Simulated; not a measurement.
Two states of Mn2Ge2PtO6

```yaml
crystal:
  lattice:
    - [5.30222, 0.01919, -0.01634]
    - [-2.63449, 4.50695, 0.04552]
    - [-2.66113, 1.53698, 5.07168]
  atoms:
    - { symbol: Mn, position: [0.38531, 0.63777, 0.08719] }
    - { symbol: Mn, position: [0.63350, 0.30993, 0.92775] }
    - { symbol: Ge, position: [0.14097, 0.85251, 0.44901] }
    - { symbol: Ge, position: [0.84054, 0.15136, 0.51900] }
    - { symbol: O, position: [0.51932, 0.77346, 0.73696] }
    - { symbol: O, position: [0.19144, 0.06388, 0.72108] }
    - { symbol: O, position: [0.92549, 0.37731, 0.75649] }
    - { symbol: O, position: [0.47559, 0.22376, 0.29514] }
    - { symbol: O, position: [0.78973, 0.97505, 0.26847] }
    - { symbol: O, position: [0.04322, 0.55103, 0.26502] }
    - { symbol: Pt, position: [0.93318, 0.96638, 0.95783] }
```

Level: PBE; 420 eV; 4×4×4 Γ-centred mesh; tetrahedron occupations; fixed geometry. The cell carries a charge of -1 e on a uniform background.

State A: Mn1 up, Mn2 up (collinear spin). State B: Mn1 up, Mn2 down (collinear spin).

Problem. Which state is lower, and how do they differ?

Solution. State B is lower by 2.6 meV an atom at zero smearing. So small a gap isn't resolved on this mesh where a state is a metal.

```
state  free energy (meV/atom)  largest moment in a small sphere (μB)  net moment (μB/cell)  gap on mesh (eV)  pressure (GPa)  largest force (eV/Å)
    A                     2.6                                   3.87                  9.02             metal             n/a                  7.45
    B                     0.0                                   3.89                  0.62             metal             n/a                  7.52
```

Origin: a cell with a point defect, so it need not be a known compound. Caveats: empty levels are not fully converged; semilocal functionals often miss the gap of such magnets; the k mesh is coarse if the cell is a metal; atoms or cell far from equilibrium; charged cell with a uniform background; forces and stress under tetrahedra may miss the slope of the energy.

Cost: two timed runs behind this (inputs of 11 atoms) needed 1.8 min of wall time each, on 2 threads (processor not recorded). The program was a development build.
